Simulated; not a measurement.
Consider a crystal of Al4Ni in space group Im-3m (No. 229), with Al on 8c; Ni on 2a. The guess for Al4Ni was made by a generator: species swapped into a database cell of NiHg4, with Al on the Hg sites.

Theory: DFT PBE, scalar-relativistic, plane waves, PAW. Cutoff 420 eV, Γ-centred mesh, Gaussian smearing, no spin polarisation.

Energies over the elements count from the elements' standard structures at the same level, with no fitted energy shifts.

Question: Give the relaxed lattice parameters and positions.

Answer:

Space group Im-3m (No. 229). a = 5.594 Å, b = 5.594 Å, c = 5.594 Å, α = 90.00°, β = 90.00°, γ = 90.00°
```
atom  site  symmetry       x       y       z
  Al    8c      .-3m  0.2500  0.2500  0.7500
  Ni    2a      m-3m  0.0000  0.0000  0.0000
```

Al has 2 Ni at 2.42 Å and 6 Al at 2.80 Å; around Ni lie 8 Al at 2.42 Å.

Question: And its energy and gap?

Answer: The energy over the elements is −0.09 eV/atom. The gap on the 8×8×8 mesh of the 5-atom cell is 0 eV (a metal).

The last run used Gaussian smearing of 0.10 eV. Trial moments died out on the coarse mesh, so the last step has no spin; another magnetic start might hold. A structure relaxed within its symmetry needn't be a true minimum. Another cell of the same search, in P4/nmm, lies 147 meV/atom lower, so this cell isn't the stable form at this level.

Time and hardware: 3 of the runs behind this (PBE cell relaxation; inputs of 5 to 10 atoms) needed 8.9 s to 3 min of wall time each, on one thread of Intel Xeon Platinum 8375C (Ice Lake). Launch command: `dft run input.yaml --threads 1 --pin off --max-ram 2560MiB --backend cpu --events-out ev --progress --plain --runs-dir out`. The hosts were shared, so the times are rough. The program was a development build.
